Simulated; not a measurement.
# zigzag graphene nanoribbon (N = 10, H edges): bands by functional and under strain

What gap, if any, does the zigzag graphene nanoribbon (N = 10, H edges) have, and how does it change with the functional and under strain?

Program: an electronic-structure code. Level of theory: DFT PBE, plane waves, PAW; relaxation of a wire's period, in the first sound run; inputs show where later runs differ. Results are calculated unless marked as measured.

Most raw output is cut from this account.

### 1. Starting point

The cell holds 22 atoms: 2 H and 20 C. Cell: a = 29.020 Å, b = 7.000 Å, c = 2.460 Å, α = 90.0°, β = 90.0°, γ = 90.0°. Vacuum lies along a and b. The structure's axis is c.

### 2. Relaxation of atoms and period

Band widths follow the bond lengths, so the wire is relaxed first. The atoms and the third cell vector are free; the box across stays fixed as vacuum. Moments are seeded so that a magnetic state can form if it lies lower. A Fermi-Dirac smearing is set since the result may be a metal. The pressure printed is a third of the stress's trace over the whole box, vacuum included; only the stress along the axis is relaxed.

input.yaml reads:

```yaml
crystal:
  lattice:
    - [29.02, 0.0, 0.0]
    - [0.0, 7.0, 0.0]
    - [0.0, 0.0, 2.4595121467]
  atoms:
    - { symbol: H, position: [0.120606478, 0.5, 0.0] }
    - { symbol: C, position: [0.157477602, 0.5, 0.0], spin: 0.5 }
    - { symbol: C, position: [0.255341144, 0.5, 0.0] }
    - { symbol: C, position: [0.304272915, 0.5, 0.0] }
    - { symbol: C, position: [0.402136458, 0.5, 0.0] }
    - { symbol: C, position: [0.451068229, 0.5, 0.0] }
    - { symbol: C, position: [0.548931771, 0.5, 0.0] }
    - { symbol: C, position: [0.597863542, 0.5, 0.0] }
    - { symbol: C, position: [0.695727085, 0.5, 0.0] }
    - { symbol: C, position: [0.744658856, 0.5, 0.0] }
    - { symbol: C, position: [0.842522398, 0.5, 0.0], spin: -0.5 }
    - { symbol: H, position: [0.879393522, 0.5, 0.0] }
    - { symbol: C, position: [0.181943487, 0.5, 0.5] }
    - { symbol: C, position: [0.230875258, 0.5, 0.5] }
    - { symbol: C, position: [0.328738801, 0.5, 0.5] }
    - { symbol: C, position: [0.377670572, 0.5, 0.5] }
    - { symbol: C, position: [0.475534114, 0.5, 0.5] }
    - { symbol: C, position: [0.524465886, 0.5, 0.5] }
    - { symbol: C, position: [0.622329428, 0.5, 0.5] }
    - { symbol: C, position: [0.671261199, 0.5, 0.5] }
    - { symbol: C, position: [0.769124742, 0.5, 0.5] }
    - { symbol: C, position: [0.818056513, 0.5, 0.5] }
magnetization:
  spin_polarized: true
kpoints:
  mp_grid: { grid: [1, 1, 33] }
scf:
  occupations: { method: fermi_dirac, width: 0.05 }
hamiltonian:
  xc: pbe
relax:
  cell: { fix: [a, b, alpha, beta, gamma] }
  max_steps: 60
```

Started as:

```
> dft run input.yaml --threads 4 --pin off --max-ram 16384MiB --backend cpu --events-out ev --progress --plain --runs-dir out
```

Run time: 7.2 min. Hardware: 4 threads of Arm Neoverse N1, shared host; peak memory 1.6 GiB.

The steps of the relaxation:

```csv
step,energy less that of the first step (eV),largest force component (eV/Å),pressure (GPa),volume (Å³)
1,0.0000,1.6198,0.83,499.63
2,-0.0506,0.7336,0.28,500.47
3,-0.0626,0.0289,0.09,500.51
4,-0.0624,0.0072,0.02,500.74
5*,-0.0636,0.0070,0.02,500.74
6,-0.0637,0.0011,0.04,500.68
7*,-0.0636,0.0011,0.04,500.68
```

Relaxation steps marked * repeat the geometry before them on a plane-wave basis chosen anew for their cell, so energy and pressure can jump there.

Forces are held to the 4 operations that the run works with; a distortion that breaks them can't arise in this run.

```csv
cell as run,before,after,change
c (Å),2.460,2.465,+0.2 %
```

The atoms that moved most (Å, along periodic axes as changes of fractional coordinates times the final cell, across vacuum about the mean position):

```csv
atom,dx,dy,dz,length
C22,0.047,0.000,0.000,0.047
C13,-0.047,0.000,0.000,0.047
H12,0.041,0.000,0.000,0.041
H1,-0.041,0.000,0.000,0.041
C3,-0.028,0.000,0.000,0.028
C10,0.028,0.000,0.000,0.028
C21,0.026,0.000,0.000,0.026
C14,-0.026,0.000,0.000,0.026
```

Numbers from this step:

| Item | Value |
| --- | --- |
| energy at zero smearing | -5050.1253 eV |
| absolute moment | 0.9579 μB |
| cell length along the wire | 2.465 Å |

The cell's length comes to 2.465 Å with an absolute moment of 0.96 μB a cell.

### 3. Bands of the perfect wire

This step: DFT PBE, plane waves, PAW; bands of a perfect wire.

At the relaxed period the bands are computed along the axis; those that cross an energy going forward count the channels that a perfect wire would open there.

input.yaml reads:

```yaml
crystal:
  lattice:
    - [29.02, 0.0, 0.0]
    - [0.0, 7.0, 0.0]
    - [0.0, 0.0, 2.464698373]
  atoms:
    - { symbol: H, position: [0.11918473, 0.5, 0.0] }
    - { symbol: C, position: [0.15681845, 0.5, 0.0], spin: 0.16 }
    - { symbol: C, position: [0.254362653, 0.5, 0.0] }
    - { symbol: C, position: [0.303629487, 0.5, 0.0] }
    - { symbol: C, position: [0.401776838, 0.5, 0.0] }
    - { symbol: C, position: [0.450922041, 0.5, 0.0] }
    - { symbol: C, position: [0.549077927, 0.5, 0.0] }
    - { symbol: C, position: [0.598223134, 0.5, 0.0] }
    - { symbol: C, position: [0.696370503, 0.5, 0.0] }
    - { symbol: C, position: [0.745637347, 0.5, 0.0] }
    - { symbol: C, position: [0.843181592, 0.5, 0.0], spin: -0.16 }
    - { symbol: H, position: [0.880815334, 0.5, 0.0] }
    - { symbol: C, position: [0.18030693, 0.5, 0.5], spin: -0.07 }
    - { symbol: C, position: [0.229995005, 0.5, 0.5], spin: 0.09 }
    - { symbol: C, position: [0.328101819, 0.5, 0.5] }
    - { symbol: C, position: [0.377276436, 0.5, 0.5] }
    - { symbol: C, position: [0.475431062, 0.5, 0.5] }
    - { symbol: C, position: [0.524568904, 0.5, 0.5] }
    - { symbol: C, position: [0.622723541, 0.5, 0.5] }
    - { symbol: C, position: [0.671898163, 0.5, 0.5] }
    - { symbol: C, position: [0.770005007, 0.5, 0.5], spin: -0.09 }
    - { symbol: C, position: [0.819693097, 0.5, 0.5], spin: 0.07 }
magnetization:
  spin_polarized: true
kpoints:
  mp_grid: { grid: [1, 1, 33] }
  band_path: { path: ["Γ", Z], npoints: 50 }
scf:
  occupations: { method: fermi_dirac, width: 0.05 }
hamiltonian:
  xc: pbe
output:
  dos: { e_range: [-5, 4] }
  write_potential: true
  write_density: true
  volumetric_format: npy
  elf: true
```

The job ended after 3.8 min (4 threads; peak memory 2.1 GiB).

Numbers from this step:

* energy at zero smearing: -5050.1252 eV
* absolute moment: 0.9578 μB
* band gap: 0.367 eV

Spin density in the ca plane at fractional y = 0.500, with atoms of H and C within 0.2 Å of it.

Values in units of 1e-2 e/Å³, 24 rows by 13 columns, each cell a mean:
```
 0.0  0.0  0.0  0.0  0.0  0.0  0.0  0.0  0.0  0.0  0.0  0.0  0.0
 0.0  0.0  0.0  0.0  0.0  0.0  0.0  0.0  0.0  0.0  0.0  0.0  0.0
 0.7  0.6  0.3  0.2  0.1  0.0  0.0  0.0  0.0  0.1  0.2  0.3  0.6
-7.0 -4.4 -1.2 -0.3  0.2  0.4  0.5  0.5  0.4  0.2 -0.3 -1.2 -4.4
-0.3 -0.2  0.0  0.3  0.7  1.1  1.6  1.6  1.1  0.7  0.3  0.0 -0.2
 0.6  0.4  0.2  0.0 -0.2 -0.9 -2.1 -2.1 -0.9 -0.2  0.0  0.2  0.4
 0.4  0.3  0.2  0.1  0.0  0.0  0.0  0.0  0.0  0.0  0.1  0.2  0.3
-0.9 -0.5 -0.2  0.0  0.1  0.2  0.5  0.5  0.2  0.1  0.0 -0.2 -0.5
 0.0  0.0  0.0  0.0  0.0 -0.1 -0.2 -0.2 -0.1  0.0  0.0  0.0  0.0
 0.4  0.3  0.1  0.0  0.0 -0.1 -0.2 -0.2 -0.1  0.0  0.0  0.1  0.3
-0.3 -0.2 -0.1  0.0  0.0  0.0  0.0  0.0  0.0  0.0  0.0 -0.1 -0.2
 0.0  0.0  0.0  0.0  0.1  0.1  0.3  0.3  0.1  0.1  0.0  0.0  0.0
 0.1  0.1  0.0  0.0 -0.1 -0.1 -0.3 -0.3 -0.1 -0.1  0.0  0.0  0.1
 0.2  0.1  0.0  0.0  0.0  0.0  0.0  0.0  0.0  0.0  0.0  0.0  0.1
-0.4 -0.2 -0.1  0.0  0.0  0.2  0.4  0.4  0.2  0.0  0.0 -0.1 -0.2
 0.0  0.0  0.0  0.0  0.0 -0.1 -0.1 -0.1 -0.1  0.0  0.0  0.0  0.0
 1.0  0.6  0.2  0.0 -0.1 -0.2 -0.3 -0.3 -0.2 -0.1  0.0  0.2  0.6
-0.8 -0.6 -0.3 -0.2 -0.1  0.0  0.1  0.1  0.0 -0.1 -0.2 -0.3 -0.6
-0.3 -0.2 -0.1  0.0  0.2  0.9  2.1  2.1  0.9  0.2  0.0 -0.1 -0.2
 1.5  0.9  0.2 -0.3 -0.8 -1.3 -1.9 -1.9 -1.3 -0.8 -0.3  0.2  0.9
 5.7  3.5  0.9  0.2 -0.1 -0.2 -0.3 -0.3 -0.2 -0.1  0.2  0.9  3.5
-0.6 -0.4 -0.2 -0.1 -0.1  0.0  0.0  0.0  0.0 -0.1 -0.1 -0.2 -0.4
 0.0  0.0  0.0  0.0  0.0  0.0  0.0  0.0  0.0  0.0  0.0  0.0  0.0
 0.0  0.0  0.0  0.0  0.0  0.0  0.0  0.0  0.0  0.0  0.0  0.0  0.0
```
Columns run along c (2.5 Å), rows up along a (29.0 Å). Atoms in or near the plane, at fractional coordinates: H at (0.00, 0.12), C at (0.00, 0.16), C at (0.00, 0.25), C at (0.00, 0.30), C at (0.00, 0.40), C at (0.00, 0.45), C at (0.00, 0.55), C at (0.00, 0.60), C at (0.00, 0.70), C at (0.00, 0.75), C at (0.00, 0.84), H at (0.00, 0.88), C at (0.50, 0.18), C at (0.50, 0.23) and more.

ELF of down spins in the ca plane at fractional y = 0.500, with atoms of H and C within 0.2 Å of it. It is the smooth field of the valence electrons, not physical close to the nuclei.

Ten even steps from '_' (0.00 × 1e-1) to '@' (9.94 × 1e-1), each cell a mean:
```
__________________________
====--..____________..--==
@@@@@@@@++..____..++@@@@@@
==++**##**==----==**##**++
::--==**##**====**##**==--
::==**####++----++####**==
++******==::....::==******
::==**%%##++----++##%%**==
..::--++****++++****++--::
--==**####++----++####**==
==++****++==::::==++****++
::--++**##**====**##**++--
--==**####++----++####**==
++++****==--::::--==****++
::==**%%##++----++##%%**==
..::--++************++--::
--==######++----++######==
++++****++--::::--++****++
::--++####**====**####++--
--==**####++====++####**==
++**####**--::::--**####**
@@@@@@%%++..____..++%%@@@@
----::..____________..::--
__________________________
```
Columns run along c (2.5 Å), rows up along a (29.0 Å). Atoms in or near the plane, at fractional coordinates: H at (0.00, 0.12), C at (0.00, 0.16), C at (0.00, 0.25), C at (0.00, 0.30), C at (0.00, 0.40), C at (0.00, 0.45), C at (0.00, 0.55), C at (0.00, 0.60), C at (0.00, 0.70), C at (0.00, 0.75), C at (0.00, 0.84), H at (0.00, 0.88), C at (0.50, 0.18), C at (0.50, 0.23) and more.

ELF in the ca plane at fractional y = 0.500, with atoms of H and C within 0.2 Å of it. It is the smooth field of the valence electrons, not physical close to the nuclei.

Values in units of 1e-1, 24 rows by 13 columns, each cell a mean:
```
 0.0  0.0  0.0  0.0  0.0  0.0  0.0  0.0  0.0  0.0  0.0  0.0  0.0
 4.7  4.4  3.4  1.8  0.6  0.1  0.0  0.0  0.1  0.6  1.8  3.4  4.4
 9.9 10.0  9.7  9.1  5.7  1.3  0.2  0.2  1.3  5.7  9.1  9.7 10.0
 4.5  5.3  7.1  7.6  6.5  4.7  3.1  3.1  4.7  6.5  7.6  7.1  5.3
 2.5  3.3  4.8  6.2  7.0  6.1  4.9  4.9  6.1  7.0  6.2  4.8  3.3
 3.0  4.2  6.6  7.6  7.6  5.8  3.7  3.7  5.8  7.6  7.6  6.6  4.2
 5.9  6.1  6.5  6.0  4.5  2.9  1.9  1.9  2.9  4.5  6.0  6.5  6.1
 2.9  4.2  7.0  8.1  7.8  5.6  3.2  3.2  5.6  7.8  8.1  7.0  4.2
 1.7  2.2  3.6  5.3  6.5  6.3  6.0  6.0  6.3  6.5  5.3  3.6  2.2
 3.4  4.6  6.9  7.7  7.3  5.5  3.3  3.3  5.5  7.3  7.7  6.9  4.6
 4.7  5.3  6.7  6.8  5.6  4.1  2.8  2.8  4.1  5.6  6.8  6.7  5.3
 2.8  3.7  5.3  6.6  7.2  6.0  4.5  4.5  6.0  7.2  6.6  5.3  3.7
 3.0  4.2  6.3  7.4  7.5  5.8  3.9  3.9  5.8  7.5  7.4  6.3  4.2
 5.7  5.9  6.6  6.2  4.7  3.1  2.1  2.1  3.1  4.7  6.2  6.6  5.9
 2.9  4.3  7.0  8.1  7.7  5.6  3.3  3.3  5.6  7.7  8.1  7.0  4.3
 1.6  2.1  3.5  5.2  6.4  6.4  6.1  6.1  6.4  6.4  5.2  3.5  2.1
 3.2  4.4  6.9  7.9  7.5  5.5  3.3  3.3  5.5  7.5  7.9  6.9  4.4
 5.2  5.6  6.7  6.5  5.2  3.6  2.5  2.5  3.6  5.2  6.5  6.7  5.6
 2.9  3.9  5.7  6.9  7.3  5.9  4.2  4.2  5.9  7.3  6.9  5.7  3.9
 2.8  3.9  5.9  7.0  7.4  6.0  4.2  4.2  6.0  7.4  7.0  5.9  3.9
 5.8  6.2  7.4  7.5  6.0  3.8  2.4  2.4  3.8  6.0  7.5  7.4  6.2
 9.8  9.8  9.5  8.6  5.1  1.1  0.2  0.2  1.1  5.1  8.6  9.5  9.8
 3.2  2.9  2.1  0.9  0.3  0.1  0.0  0.0  0.1  0.3  0.9  2.1  2.9
 0.0  0.0  0.0  0.0  0.0  0.0  0.0  0.0  0.0  0.0  0.0  0.0  0.0
```
Columns run along c (2.5 Å), rows up along a (29.0 Å). Atoms in or near the plane, at fractional coordinates: H at (0.00, 0.12), C at (0.00, 0.16), C at (0.00, 0.25), C at (0.00, 0.30), C at (0.00, 0.40), C at (0.00, 0.45), C at (0.00, 0.55), C at (0.00, 0.60), C at (0.00, 0.70), C at (0.00, 0.75), C at (0.00, 0.84), H at (0.00, 0.88), C at (0.50, 0.18), C at (0.50, 0.23) and more.

The gap is 0.367 eV, with an absolute moment of 0.96 μB a cell.

### 4. Another level of theory, k-mesh 1×1×25

This step: DFT LDA, plane waves, PAW; bands of a perfect wire at the PBE geometry.

The atoms stay at the PBE geometry and the functional changes. At fixed atoms LDA and the gradient-corrected functionals usually give like bands; this run checks that. Against the first PBE run of this kind, the mesh along the wire has 25 points against 33.

Changes to input.yaml since step 3:

```diff
@@ -31,3 +31,3 @@
 kpoints:
-  mp_grid: { grid: [1, 1, 33] }
+  mp_grid: { grid: [1, 1, 25] }
   band_path: { path: ["Γ", Z], npoints: 50 }
@@ -36,8 +36,2 @@
 hamiltonian:
-  xc: pbe
-output:
-  dos: { e_range: [-5, 4] }
-  write_potential: true
-  write_density: true
-  volumetric_format: npy
-  elf: true
+  xc: lda
```

It took 3.2 min on 4 threads; peak memory 2 GiB.

This step gave:

```yaml
energy_at_zero_smearing: -4889.4676 eV
absolute_moment: 0.7006 μB
band_gap: 0.22 eV
```

The gap is 0.22 eV, against 0.367 eV under PBE at the relaxed period, with an absolute moment of 0.70 μB a cell.

### 5. Another level of theory, k-mesh 1×1×25 (run 2)

This step: DFT PBEsol, plane waves, PAW; bands of a perfect wire at the PBE geometry.

Changes to input.yaml since step 4:

```diff
@@ -36,2 +36,2 @@
 hamiltonian:
-  xc: lda
+  xc: pbesol
```

Run time: 3.1 min. Hardware: 4 threads; peak memory 2 GiB.

The gap is 0.324 eV, against 0.367 eV under PBE at the relaxed period, with an absolute moment of 0.88 μB a cell.

### 6. Another level of theory, cutoff 500 eV, k-mesh 1×1×25

This step: DFT r2SCAN, plane waves, PAW; bands of a perfect wire at the PBE geometry.

The atoms stay at the PBE geometry and the functional changes. r2SCAN also reads the kinetic-energy density; it often gives larger moments and wider gaps than PBE, at a higher cost. Against the first PBE run of this kind, the cutoff is 500 eV against 420 and the mesh along the wire has 25 points against 33.

Changes to input.yaml since step 5:

```diff
@@ -36,2 +36,2 @@
 hamiltonian:
-  xc: pbesol
+  xc: r2scan
```

Run time: 7.6 min. Hardware: 4 threads; peak memory 3.2 GiB; 30 min of CPU time.

The gap is 0.736 eV, against 0.367 eV under PBE at the relaxed period, with an absolute moment of 1.81 μB a cell.

### 7. Levels at the same atoms, level HSE06, cutoff 420 eV

This step: DFT HSE06, plane waves, PAW; levels of a perfect wire at the PBE geometry.

The atoms stay at the PBE geometry and the functional changes. HSE06 mixes in a quarter of short-range exact exchange, which removes part of the self-interaction that closes gaps; it is dear, so the mesh is thinner and no path is run. Against the first PBE run of this kind, the mesh along the wire has 13 points against 33.

Changes to input.yaml since step 6:

```diff
@@ -31,4 +31,3 @@
 kpoints:
-  mp_grid: { grid: [1, 1, 25] }
-  band_path: { path: ["Γ", Z], npoints: 50 }
+  mp_grid: { grid: [1, 1, 13] }
 scf:
@@ -36,2 +35,2 @@
 hamiltonian:
-  xc: r2scan
+  xc: hse06
```

Wall time 8.2 min (4 threads); peak memory 6.8 GiB.

The cell carries a net spin moment of 0.00 μB and an absolute one of 1.62 μB, so the moments cancel.

### 8. Another level of theory, k-mesh 1×1×25 (run 3)

This step: DFT PBE, plane waves, PAW; bands of a perfect wire at the PBE geometry.

The same atoms without spin show what the magnetic order does to the bands. Against the first PBE run of this kind, the mesh along the wire has 25 points against 33.

input.yaml reads:

```yaml
crystal:
  lattice:
    - [29.02, 0.0, 0.0]
    - [0.0, 7.0, 0.0]
    - [0.0, 0.0, 2.464698373]
  atoms:
    - { symbol: H, position: [0.11918473, 0.5, 0.0] }
    - { symbol: C, position: [0.15681845, 0.5, 0.0] }
    - { symbol: C, position: [0.254362653, 0.5, 0.0] }
    - { symbol: C, position: [0.303629487, 0.5, 0.0] }
    - { symbol: C, position: [0.401776838, 0.5, 0.0] }
    - { symbol: C, position: [0.450922041, 0.5, 0.0] }
    - { symbol: C, position: [0.549077927, 0.5, 0.0] }
    - { symbol: C, position: [0.598223134, 0.5, 0.0] }
    - { symbol: C, position: [0.696370503, 0.5, 0.0] }
    - { symbol: C, position: [0.745637347, 0.5, 0.0] }
    - { symbol: C, position: [0.843181592, 0.5, 0.0] }
    - { symbol: H, position: [0.880815334, 0.5, 0.0] }
    - { symbol: C, position: [0.18030693, 0.5, 0.5] }
    - { symbol: C, position: [0.229995005, 0.5, 0.5] }
    - { symbol: C, position: [0.328101819, 0.5, 0.5] }
    - { symbol: C, position: [0.377276436, 0.5, 0.5] }
    - { symbol: C, position: [0.475431062, 0.5, 0.5] }
    - { symbol: C, position: [0.524568904, 0.5, 0.5] }
    - { symbol: C, position: [0.622723541, 0.5, 0.5] }
    - { symbol: C, position: [0.671898163, 0.5, 0.5] }
    - { symbol: C, position: [0.770005007, 0.5, 0.5] }
    - { symbol: C, position: [0.819693097, 0.5, 0.5] }
kpoints:
  mp_grid: { grid: [1, 1, 25] }
  band_path: { path: ["Γ", Z], npoints: 50 }
scf:
  occupations: { method: fermi_dirac, width: 0.05 }
hamiltonian:
  xc: pbe
```

Elapsed: 47 s, on 4 threads; peak memory 1.4 GiB; 3.1 min of CPU time.

The electronic bands at the labelled points (eV, zero at the Fermi level):

```csv
point,band 38,band 39,band 40,band 41,band 42,band 43,band 44,band 45
Γ,-3.15,-3.11,-3.10,-2.56,2.03,2.77,2.88,3.00
halfway,-3.43,-2.68,-1.91,-1.26,1.32,2.04,2.90,3.79
Z,-2.33,-2.29,-2.26,-0.04,-0.04,1.81,1.84,2.02
```

Bands cross the Fermi level, where there was a gap of 0.367 eV under PBE at the relaxed period.

(Part 1 of 2 ends here.)

[Logs are printed without paths, hosts, clocks, repeated set-up lines and the standing remarks that a program may print on its own settings, such as how far it seeks lower states.]

[Hosts, paths, dates, database ids (printed as entryN), source tags and the programs' standing remarks are cut or masked in the printed files.]
